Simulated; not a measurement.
# How far is this Ga5As3P2 from the hull?

These are results of DFT PBE, scalar-relativistic, plane waves, PAW, not measurements. Settings: cutoff 420 eV, Γ-centred meshes spaced at most about 0.3 Å⁻¹ (2π included), Gaussian smearing. No spin polarisation.

The zero of energy is the elements' standard structures at the same level; no fitted shifts are applied. The references include black phosphorus.

These are static total energies at zero pressure. The reference forms of As and P are held partly by dispersion forces, which this level lacks.

The competitors are the elements and 5 reference phases of this chemical system (from databases or known types: AsP, Ga2AsP, Ga3As, GaAs, GaP), relaxed at the same level; other known phases may be missing.

The candidate was reached from: P and As ordered on zinc blende sites.

```
CELL_PARAMETERS angstrom
-1.99563 1.99563 14.13698
1.99563 -1.99563 14.13698
1.99563 1.99563 -14.13698
ATOMIC_POSITIONS crystal
Ga 0.60296 0.60296 0.00000
Ga 0.00000 0.00000 0.00000
Ga 0.39704 0.39704 0.00000
Ga 0.80141 0.80141 0.00000
Ga 0.19859 0.19859 0.00000
P 0.34923 0.84923 0.50000
P 0.15077 0.65077 0.50000
As 0.94855 0.44855 0.50000
As 0.75000 0.25000 0.50000
As 0.55145 0.05145 0.50000
```

The lowest competing mixture at this composition:

| phase | space group | source | share of atoms | ΔE_f (eV/atom) |
| --- | --- | --- | --- | --- |
| GaAs | F-43m (No. 216) | COD | 0.6000 | -0.352 |
| GaP | F-43m (No. 216) | Materials Project | 0.4000 | -0.432 |

Problem. What are the hull's energy here, the candidate's formation energy and its margin?

Solution. The hull lies at -0.384 eV/atom, the weighted sum of the last column. The candidate has -0.376 eV/atom, which is 8 meV/atom above it. The candidate matches no cell in the subsets of the Crystallography Open Database and the Materials Project at hand. Such a margin is small enough for a metastable phase. Whether it is a true minimum wasn't tested by phonons.
